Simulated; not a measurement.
## V, all-electron reference calculation

This is V placed on the sites of the hcp lattice (one element), then sheared and rattled.

PBE on full-potential LAPW: scalar-relativistic, Dirac core shells, point nuclei. k-points 3×3×2 (shift 0.0, 0.0, 0.5 mesh steps), Fermi–Dirac smearing of 0.15 eV. The mesh is coarse, so the numbers hold for this sampling and aren't converged over the zone. For a metal, stress, forces and moments on so few k-points can be far from the converged ones. The run is spin-unpolarised. With V in the cell, a run with spin could end lower.

```
V
1.0
     2.68644    0.01572    0.03758
    -1.32961    2.28495   -0.06293
     0.06137   -0.08323    4.38243
V
2
Cartesian
  0.9199 2.1082 2.5537
  0.9585 3.7133 4.7920
```

Forces in eV/Å:
```
V1   -0.009 -0.436  0.611
V2    0.009  0.436 -0.611
```

Stress (GPa; xx, yy, zz, yz, xz, xy; compression positive): 9.75, -3.51, 15.89, -5.79, 3.78, 1.56.

```yaml
Pressure: 7.37 GPa
Largest_force: 0.751 eV/Å
```

# V: forces and stress of a distorted cell

System: elemental V built from the hcp lattice and then distorted.

Method as above, mesh 3×3×2 with shift 0.0, 0.0, 0.5. Spin-restricted. With V in the cell, a run with spin could end lower.

```
V
1.0
     2.75089   -0.04520    0.08174
    -1.41459    2.23999   -0.01323
     0.13348    0.05211    4.44078
V
2
Cartesian
  1.0908 2.0667 1.5143
  1.4989 3.4704 3.5020
```

```
atom  Fx (eV/Å)  Fy (eV/Å)  Fz (eV/Å)
  V1     -0.046     -0.150     -2.165
  V2      0.046      0.150      2.165
```

Stress tensor (GPa, compression positive):
```
11.34  6.79  5.78
 6.79  7.96  1.87
 5.78  1.87 12.93
```

```
Pressure      : 10.74 GPa
Largest force : 2.171 eV/Å
```
